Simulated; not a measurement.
A crystal relaxed with r2SCAN has space group Pmm2 (No. 25) and a = 3.107 Å, b = 7.478 Å, c = 5.761 Å.

```csv
atom,site,x,y,z
Ti,2h,0.5000,0.2476,0.4523
Ti,1a,0.0000,0.0000,0.0624
Xx,1c,0.5000,0.0000,0.3466
Xx,2g,0.0000,0.2436,0.1736
Xx,2g,0.0000,0.2429,0.6179
Xx,1c,0.5000,0.0000,0.8949
Sn,1b,0.0000,0.5000,0.0445
Xx,1d,0.5000,0.5000,0.3257
Xx,1d,0.5000,0.5000,0.8383
```

With r2SCAN the valence top lies at T and the conduction bottom at Γ–X (0.75 of the way from Γ), 3.13 eV higher; the smallest vertical gap, at T–Z (0.70 of the way from T), is 3.36 eV. The HSE06 gap is indirect, 4.38 eV (T to Γ–X (0.73 of the way from Γ)), below the direct gap of 4.61 eV at T–Z (0.70 of the way from T). With PBE the valence top lies at T and the conduction bottom at Γ–X (0.70 of the way from Γ), 2.78 eV higher; the smallest vertical gap, at T–Z (0.70 of the way from T), is 2.98 eV. The lowest empty level at Γ lies only 32 meV higher, so the place of the conduction bottom isn't settled. Meshes: r2SCAN 8×4×4, HSE06 6×2×4, PBE 8×4×4. r2SCAN's ε∞ is 6.8, 5.2 and 4.2 along x, y and z.

Task: Which element is Xx?
A. Se
B. Te
C. S
D. O

Result: D. Xx is O: Ti3SnO8 on the sites of tetragonal HfO2 (relaxed group Pmm2) (it has left that coordination). Around Ti lie 6 O at 1.82–2.23 Å; around Ti lie 6 O at 1.83–2.26 Å; around O lie 4 Ti at 1.95–2.26 Å; around O lie 3 Ti at 1.93–2.23 Å and 1 Sn at 2.06 Å; around O lie 2 Ti at 1.82 Å; around O lie 2 Ti at 1.83 Å; around Sn lie 6 O at 1.96–2.24 Å; around O lie 2 Ti at 2.02 Å and 2 Sn at 2.24 Å (further sites aren't listed).

No spin polarisation. The prototype was imposed, so other structures may be more stable.

Spin-orbit coupling is left out, which matters wherever the heavy atoms make up the band edges.

Where an edge lies off the special points, it is a point of the mesh or the k point where a search put PBE's edge or least direct gap, reused for the other functionals, whose own edges may lie a little apart.

The meshes of the hybrids are coarse, so their gaps aren't converged to the digits shown.

For a response run the program warns that the ground state's bands aren't all converged, so ε∞ carries an extra error.

Timing: 7 timed runs behind this (inputs of 12 atoms) took 6.2 s to 2.8 min of wall time each (median 72 s), on one NVIDIA H100 GPU, with 2 threads of AMD EPYC 7R13 (Zen 3). For example: r2SCAN single point, 6.2 s; PBE band structure, 17 s; r2SCAN relaxation, 31 s; HSE06 single point, 1.7 min; PBE relaxation, 2.8 min. The times give a sense of scale, and aren't a controlled comparison. The hosts were shared, and the program was a development build.
